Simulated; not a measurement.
The cell of Cs3N is invented: random cell by space group and Wyckoff sites (P4/mmm, No. 123). Its size is a rough estimate.

```cif
data_structure
_symmetry_space_group_name_H-M 'P4/mmm'
_symmetry_Int_Tables_number 123
_cell_length_a 5.3968
_cell_length_b 5.3968
_cell_length_c 5.7426
_cell_angle_alpha 90.000
_cell_angle_beta 90.000
_cell_angle_gamma 90.000
_cell_volume 167.25
loop_
_atom_site_label
_atom_site_type_symbol
_atom_site_symmetry_multiplicity
_atom_site_Wyckoff_symbol
_atom_site_fract_x
_atom_site_fract_y
_atom_site_fract_z
_atom_site_occupancy
Cs1 Cs 2 f 0.00000 0.50000 0.00000 1
Cs2 Cs 1 d 0.50000 0.50000 0.50000 1
N1 N 1 c 0.50000 0.50000 0.00000 1
```

The calculation used DFT PBE, scalar-relativistic, plane waves, PAW. Cutoff 420 eV, Gaussian smearing, Γ-centred meshes. Cell and atoms relax first on a coarse mesh, the cell is then made exact in the group found at 0.06 to 0.08 Å, and last on a converged mesh; the steps can't lower the symmetry of their start. A test start found moments, so the last steps have collinear spin.

A guess keeps its type if space group and coordination stay and the shape of the cell changes little (axis ratios within about 15 %, angles within 6°); the volume may change.

Problem. Will the relaxed cell still be of the starting type?

Solution. It keeps its type. The symmetry stays P4/mmm (No. 123). The volume per atom grows by 43.7 %, from 41.8 to 60.1 Å³. The shortest distance goes from 2.70 Å (Cs–N) to 3.01 Å (Cs–N). The ratio c/a of the conventional cell changes by a factor of 1.04. Counting neighbours within 15 % of an atom's shortest distance, the start has Cs 2, N 6 and the end Cs 2, N 6.

Energies over the elements count from the elements' standard structures at the same level (N₂ as a molecule), with no fitted energy shifts.

Problem. At what energy does it end?

Solution. +0.54 eV/atom. It can't be a ground state, since the elements alone are lower.

The last run used collinear spin, a 6×6×6 mesh for its 4-atom cell and Gaussian smearing of 0.10 eV. The magnetic state reached may not be the lowest. Symmetry constrained the relaxation, so the result can be a saddle point. Another cell of the same search, in P6_3/mcm, lies 98 meV/atom lower, so this cell isn't the stable form at this level.

Wall-clock times, where recorded: PBE single point (4 atoms), 5.2 s; PBE cell relaxation (4 runs, 4 to 8 atoms), 3.1 to 56 s each. They ran on one thread of AMD EPYC 9R45 (Zen 5). Launch command: `dft run input.yaml --threads 1 --pin off --max-ram 2560MiB --backend cpu --events-out ev --progress --plain --runs-dir out`. Each time covers all that its run computed. The hosts were shared, so the times are rough. The program was a development build.
